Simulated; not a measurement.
The cell is Ga4Bi3Sb, ordered on the zincblende lattice (I-42m) with 8 atoms a cell; cell and atoms were relaxed with r2SCAN. It is tetragonal, I-42m (No. 121); conventional cell a = 6.296 Å, c = 12.598 Å, 31.21 Å³ an atom. Sb is surrounded by 4 Ga at 2.67 Å; Ga is surrounded by 1 Sb at 2.67 Å and 3 Bi at 2.74–2.75 Å; Bi is surrounded by 4 Ga at 2.74 Å; Bi is surrounded by 4 Ga at 2.75 Å.

```cif
data_structure
_symmetry_space_group_name_H-M 'I-42m'
_symmetry_Int_Tables_number 121
_cell_length_a 6.2958
_cell_length_b 6.2958
_cell_length_c 12.5984
_cell_angle_alpha 90.000
_cell_angle_beta 90.000
_cell_angle_gamma 90.000
_cell_volume 499.36
loop_
_atom_site_label
_atom_site_type_symbol
_atom_site_symmetry_multiplicity
_atom_site_Wyckoff_symbol
_atom_site_fract_x
_atom_site_fract_y
_atom_site_fract_z
_atom_site_occupancy
Sb1 Sb 2 a 0.00000 0.00000 0.00000 1
Ga1 Ga 8 i 0.25532 0.25532 0.37688 1
Bi1 Bi 4 d 0.50000 0.00000 0.25000 1
Bi2 Bi 2 b 0.50000 0.50000 0.00000 1
```

The questions ask for values computed with an electronic-structure code on this geometry. (Calculated; non-magnetic; the phase may be known or hypothetical.)

Given (6×6×6 mesh): With PBE the bands overlap by 0.30 eV (counted from 1, band 56 peaks at Γ and band 57 bottoms out at X): no gap.

Q: What does PBE+SOC give for the gap (6×6×6 mesh)?

A: PBE+SOC gives no gap: the lowest nominally empty band dips 0.74 eV below the top of the last filled one (its bottom at X, the top at Γ), so the cell is a metal or semimetal at this level.

Q: How does the gap change from PBE to r2SCAN (6×6×6)?

A: r2SCAN gives no gap: the lowest nominally empty band dips 0.07 eV below the top of the last filled one (its bottom at X, the top at Γ), so the cell is a metal or semimetal at this level.

Q: What do these levels agree on?

A: No level opens a gap, but no hybrid is among them, and semilocal functionals can close a real gap.

Only the levels marked +SOC include spin-orbit coupling.

Time and hardware: 5 timed runs behind this (inputs of 8 atoms) needed 26 s to 3 min of wall time each (median 47 s), on 2 threads of AMD EPYC 7R13 (Zen 3), plus one NVIDIA H100 GPU for one of the runs. Among them: r2SCAN single point, 42 s on 2 threads; PBE band structure, 47 s on 2 threads; PBE relaxation, 2 min on 2 threads; r2SCAN relaxation, 3 min on 2 threads. Launch command of the longest: `dft run input.yaml --threads 2 --pin off --max-ram 29491MiB --backend cpu --events-out ev --progress --plain --runs-dir out`. Each time covers all that its run computed. The hosts were shared, and the program was a development build.
